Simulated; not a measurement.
# CaZn2Sb2, settings compared

The command:

```bash
dft run input.yaml --threads 1 --pin off --max-ram 2560MiB --backend cpu --events-out ev --progress --plain --runs-dir out
```

input.yaml:

```yaml
crystal:
  lattice:
    - [6.5377945, 3.75315585, 0.16787004]
    - [-2.09662656, 3.6100223, 0.02367624]
    - [0.12117451, 0.11590795, 7.35256278]
  atoms:
    - { symbol: Zn, position: [0.157759, 0.543108, 0.629154] }
    - { symbol: Zn, position: [0.651819, 0.997395, 0.636743] }
    - { symbol: Zn, position: [0.326043, 0.02513, 0.356506] }
    - { symbol: Zn, position: [0.829594, 0.489149, 0.372805] }
    - { symbol: Ca, position: [0.980999, 0.983686, 0.005461] }
    - { symbol: Ca, position: [0.506045, 0.493427, 0.023303] }
    - { symbol: Sb, position: [0.187001, 0.566237, 0.242348] }
    - { symbol: Sb, position: [0.665946, 0.937806, 0.255947] }
    - { symbol: Sb, position: [0.341378, 0.971073, 0.771984] }
    - { symbol: Sb, position: [0.830611, 0.47187, 0.75202] }
kpoints:
  mp_grid: { grid: [3, 4, 3], shift: [0.0, 0.0, 0.0] }
magnetization:
  spin_polarized: false
scf:
  occupations: { method: fermi_dirac }
hamiltonian:
  pseudopotentials: { kind: paw }
  xc: r2scan
basis:
  ecutwfc: 500
output:
  forces: true
  stress: true
  eigenvalues: true
  write_density: true
  write_potential: true
  elf: true
  volumetric_format: npy
```

Origin of the cell: a known structure type with other elements, at an estimated volume, so it need not be a known compound.

The smearing width isn't typed, so it takes its default of 0.1 eV.

Output of this run (shortened):

```
Pseudopotentials: kind: paw
Pseudopotential: Zn, paw, valence charge 12, recommended cutoff 500 eV (meta_gga), Zn.paw
Pseudopotential: Ca, paw, valence charge 10, recommended cutoff 500 eV (meta_gga), Ca.paw
Pseudopotential: Sb, paw, valence charge 15, recommended cutoff 500 eV (meta_gga), Sb.paw
Functional definition: r2SCAN
  exchange = r2scan_x(k0 = k0, k1 = k1, a1 = a1)
  correlation = r2scan_c
Crystal: 10 atoms, lattice volume = 231.268 Å³
Basis set: ecut = 500 eV, 5907 PW (Γ), exchange–correlation on 240×128×216 points (64 copies of the dense FFT grid, shifted against one another)
Bands: 77, of which v1, the nominal top of the filled ones, is band 64 counted from 1 (63 counted from 0)
Symmetry: 1 space group operations
[… 11 lines left out …]
Initial density: superposition of atomic densities (neutral atoms: chi_scale 0, normalization atom), corrected by the library's trained network
Functional: x = r2scan, c = r2scan; τ floored in thin density (d = 2e-4 eV/Å³)
SCF iter   1: F=—  HF=-42946.089635 eV  Δρ=1.31e-2  dr2=2.71e-1  dr2_τ=2.85e-2  defer=3
SCF iter   2: F=—  HF=-42946.231573 eV  Δρ=2.82e-3  dr2=2.68e-2  dr2_τ=1.01e-3  defer=32
SCF iter   3: F=—  HF=-42946.222537 eV  Δρ=3.02e-3  dr2=1.75e-2  dr2_τ=1.74e-4  defer=32
SCF iter   4: F=—  HF=-42946.220796 eV  Δρ=1.10e-3  dr2=3.12e-3  dr2_τ=5.35e-5  defer=32
SCF iter   5: F=—  HF=-42946.220677 eV  Δρ=2.57e-4  dr2=1.84e-4  dr2_τ=3.58e-6  defer=32
SCF iter   6: F=—  HF=-42946.220726 eV  Δρ=1.28e-4  dr2=3.10e-5  dr2_τ=3.48e-7  defer=32
SCF iter   7: F=—  HF=-42946.220786 eV  Δρ=3.86e-5  dr2=4.09e-6  dr2_τ=6.03e-8  defer=32
SCF iter   8: F=—  HF=-42946.220787 eV  Δρ=1.23e-5  dr2=5.29e-7  dr2_τ=1.14e-8  defer=32
SCF iter   9: F=-42946.220787 eV  HF=-42946.220787 eV  Δρ=4.36e-6  dr2=4.82e-8  dr2_τ=6.37e-10
SCF 1 converged in 9 iterations: F = -42946.220787 eV  dr2 = 4.82e-8
SCF converged after 9 iterations
Free energy (F): -42946.220787 eV
Harris-Foulkes:  -42946.220787 eV  (|F-HF|=2.37e-9)
Internal energy: -42946.210645 eV  (E = F + TS)
E sigma→0 (E₀):  -42946.215716 eV
Entropy (-TS):   -0.010142 eV (-1.014 meV/atom)
Fermi energy:    10.410358 eV
--- Per-component energies (eV) ---
  E_band       = -822.074608
  E_kinetic    = 1921.984013
  E_local      = -15034.835368  (includes V_loc(G=0)·N_el)
  E_nonlocal   = 4049.286615
  E_hartree    = 6497.867669
  E_xc         = -1286.245967
  E_vxc        = -1023.650195  (∫ρ·V_xc dr)
  E_paw        = -27536.136489  (= ΣΔE_a)
  E_vpaw       = -3793.616755  (= ΣTr[D̂ρ^β])
  E_aug_tail   = -0.000218  (compensation charges beyond the density's cutoff)
  E_vtau       = 63.006019  (kinetic-family band-sum trace: ∫τ·v_τ [+ j·A + Jᵃ·Aᵃ] dr)
  E_ewald      = -11558.983244
  E_core_change = 0.852342  (= ΣΔE_core)
  E_smearing   = -0.010142  (= −TS)
  Σ components = -42946.220787   (vs F -42946.220787, Δ=0.00e0)
--- Forces (eV/Å), atoms counted from 1 ---
  atom   1  Zn     0.612393    -0.649353    -0.176774
[… 4 lines left out …]
  atom   6  Ca     0.684790    -0.667043    -1.138226
  atom   7  Sb    -0.651791    -3.248540     0.678613
  atom   8  Sb    -1.421409     1.836186     0.790369
  atom   9  Sb    -1.318280     0.523272    -0.610146
  atom  10  Sb    -0.227868     0.598479    -0.558337
  max |Σ_I F_I| component: 4.91e-5 eV/Å
--- Stress (GPa, compression-positive) ---
        8.326651      -0.994389      -0.607899
       -0.994389      11.367390       0.411486
       -0.607899       0.411486       3.903660
  P = ⅓ Tr σ = 7.8659 GPa (78.659 kbar)
```

The same input was run again with these changes:

1. `basis.xc_grid` default → 4; `basis.ecutwfc` 500 → "550 eV"
2. `accuracy` default → high
3. `scf.initial_density.chi_scale` default → 0.0
4. `scf.occupations` { method: fermi_dirac } → default; `scf.max_iter` default → 75

```csv
run,end,SCF iterations,P (GPa),max force component (eV/Å),gap on mesh (eV),moment (μB),ΔE(σ→0) (meV/atom)
base,converged,9,7.87,3.249,0.47,–,0
1,converged,9,7.87,3.249,0.47,–,-0.31
2,converged,13,7.87,3.249,0.47,–,-0.03
3,converged,12,7.87,3.249,0.47,–,0.00
4,input refused,0,–,–,–,–,–
```

Energies are compared only where functional, datasets, charge and starting cell are the same.

Caveats of the base run: no spin-orbit coupling, though heavy elements are present.

The base run took 62 s on 1 thread of AMD EPYC 9R14 (Zen 4) (shared host), peak memory 1 GiB, from the program's own first density.
